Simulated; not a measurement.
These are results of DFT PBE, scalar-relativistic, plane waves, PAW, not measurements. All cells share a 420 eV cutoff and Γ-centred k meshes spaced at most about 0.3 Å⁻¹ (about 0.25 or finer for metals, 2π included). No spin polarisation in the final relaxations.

Energies over the elements count from the elements' standard structures at the same level (N₂ as a molecule), with no fitted energy shifts.

A relaxed structure of InGa2N3 has 13.16 Å³/atom, −0.182 eV/atom against the elements, a gap of 0.35 eV on its mesh:

```cif
data_structure
_symmetry_space_group_name_H-M 'P 1'
_symmetry_Int_Tables_number 1
_cell_length_a 3.3306
_cell_length_b 3.3306
_cell_length_c 8.2199
_cell_angle_alpha 90.000
_cell_angle_beta 90.000
_cell_angle_gamma 120.000
_cell_volume 78.97
loop_
_atom_site_label
_atom_site_type_symbol
_atom_site_fract_x
_atom_site_fract_y
_atom_site_fract_z
_atom_site_occupancy
In1 In 0.33333 0.66667 0.33194 1
Ga1 Ga 0.00000 0.00000 0.98960 1
Ga2 Ga 0.66667 0.33333 0.67426 1
N1 N 0.00000 0.00000 0.75043 1
N2 N 0.66667 0.33333 0.43829 1
N3 N 0.33333 0.66667 0.06548 1
```

Q: Predict cell, energy and gap of InGa2As3 with the same space group and Wyckoff sites.

A: InGa2As3 has a = 4.166 Å, c = 10.242 Å: 25.66 Å³/atom, −0.29 eV/atom against the elements, no gap on its mesh. The volume per atom changes by +95.0 % and the formation energy by -0.11 eV/atom (from unrounded values). The gap closes. Covalent radii: N 0.71 Å, As 1.19 Å; electronegativities 3.04 and 2.18. The cell follows the size of the atom. Around In lie 4 As at 2.61–2.67 Å; Ga on its first site is surrounded by 4 As at 2.49–2.53 Å; Ga on its second site has 4 As at 2.48–2.53 Å; As on its first site is surrounded by 4 Ga at 2.49–2.53 Å; 2 more sites not described.

```
In Ga As
1.0
     4.16611    0.00000    0.00000
    -2.08306    3.60796    0.00000
     0.00000    0.00000   10.24224
In Ga As
1 2 3
Direct
  0.33333 0.66667 0.66815
  0.00000 0.00000 0.00657
  0.66667 0.33333 0.32715
  0.00000 0.00000 0.24993
  0.66667 0.33333 0.56924
  0.33333 0.66667 0.92896
```

The two cells were relaxed from separate starts that ended on the same group and sites; neither need be the stable form of its compound. Kohn–Sham gaps at this level usually fall short of measured ones. The zero gap of InGa2As3 P3m1 may come from the functional, which often closes small gaps. The reference form of As is held partly by dispersion forces, which this level lacks. Cells relaxed within their symmetry can be saddle points.

Of two of the runs behind this (PBE cell relaxation; inputs of 6 atoms), the shorter took 87 s of wall time and the longer 4.3 min, on one thread of Arm Neoverse V2. Launch command: `dft run input.yaml --threads 1 --pin off --max-ram 2560MiB --backend cpu --events-out ev --progress --plain --runs-dir out`. The hosts were shared with other jobs. The program was a development build.
